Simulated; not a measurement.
ThP in the WC-type structure

Level of theory: DFT, r²SCAN, scalar-relativistic, no spin polarisation; plane waves to 500 eV with PAW datasets, Γ-centred 10×10×10 mesh, 0.05 eV Gaussian smearing. The datasets are the program's generated set soft_2.

```
Th P
1.0
     3.96574    0.00000    0.00000
    -1.98287    3.43443    0.00000
     0.00000    0.00000    3.75615
Th P
1 1
Direct
  0.00000 0.00000 0.00000
  0.66667 0.33333 0.50000
```

The start was a prototype's sites filled with these elements. The Crystallography Open Database lists the compound in space group Fm-3m (rock salt), so this is a trial structure.

Cell and atoms are those of this level's equilibrium.

Path: Γ–M–K–Γ–A–L–H–A | L–M | H–K, with Γ = (0.000, 0.000, 0.000), M = (0.500, 0.000, 0.000), K = (0.333, 0.333, 0.000), A = (0.000, 0.000, 0.500), L = (0.500, 0.000, 0.500), H = (0.333, 0.333, 0.500) in reciprocal vectors of the calculation's cell.

Question: Is it a metal or an insulator, and if it has a gap, where are the band edges on this path?

Answer: A metal: bands cross the Fermi level.

Bands as a text map, energy in eV from the Fermi level (dashes), each leg drawn with the same width:
```
  4.86 | *    ******   *    *      * ***              ***    ******    **  
  4.57 |******    * ***   *****   *      *           *                 * **
  4.29 |  **       *    ** *  *  *                             *        *  
  4.00 |*   *       ****  *  ****       *                       *        **
  3.71 | **  *********** *  *                         *          **       *
  3.43 |   * ******     ****    **     *               *        ***        
  3.14 |********************************    **************   *** ***** ****
  2.86 |           *****              ******************  *******  ********
  2.57 |     *************              ***************   ***********  ****
  2.29 |  *******         **   *       ***    ******* **      *  ********  
  2.00 |** *  *******   ** **** ***  *** **************** ***********  * * 
  1.71 | ***** ***** ******** **   *******     **  * *****  *   ***  *    *
  1.43 |      *  ****  *        * *  * *         **     *    ***   ** ***  
  1.14 |     *      ***    *     *    *    ***    *    ** ***      **   ***
  0.86 | ****          *  * *   * ****    *   **** *     *   *       *     
  0.57 |*             * **   *** *                                    *****
  0.29 |             * *             *   *          *   *     *            
  0.00 |------------*-----------*-----*-*--------------*-------------------
 -0.29 |           *    *              *             **        *           
 -0.57 |          *      *     *                                           
 -0.86 |*   **   *        *  **                  **             *  *       
 -1.14 | * *  ***          **                   *  *             ** *      
 -1.43 |  *  ***           **                  *    *            **        
 -1.71 |** **   **        *  *                *      *          *    *     
 -2.00 |  ***     *      ***  *    **        *        ** *     *           
 -2.29 |**   *     *    **  *******  ***                *     *       *    
 -2.57 | *    **********    *  *       **   *          *    ** ****      **
 -2.86 |                                ****              ***          *** 
        Γ      M      K      Γ      A      L      H      AL       MH      K
```

With 17 valence electrons in the calculation's cell and no magnetic order, the bands, two electrons each, can't all be full or empty: band theory demands a metal. (Only strong correlation, outside this picture, could make a Mott insulator of it.) A formal count (Th⁴⁺, P³⁻) leaves 1 electron a formula unit beyond the anions' closed shells. It goes into the bands above the anion p states, which fits the metal found.

For elements this heavy, spin–orbit coupling would shift levels and gaps; it isn't included here. Spin polarisation wasn't tried.

A run of the r2SCAN single point behind this (2 atoms in its input) took 40 s on 2 threads of Arm Neoverse V1, with a peak memory of 0.52 GiB. The command was `dft run input.yaml --threads 2 --pin off --max-ram 3072MiB --backend cpu --events-out ev --progress --plain --runs-dir out`. The host was shared, so the time is rough. The program was a development build.
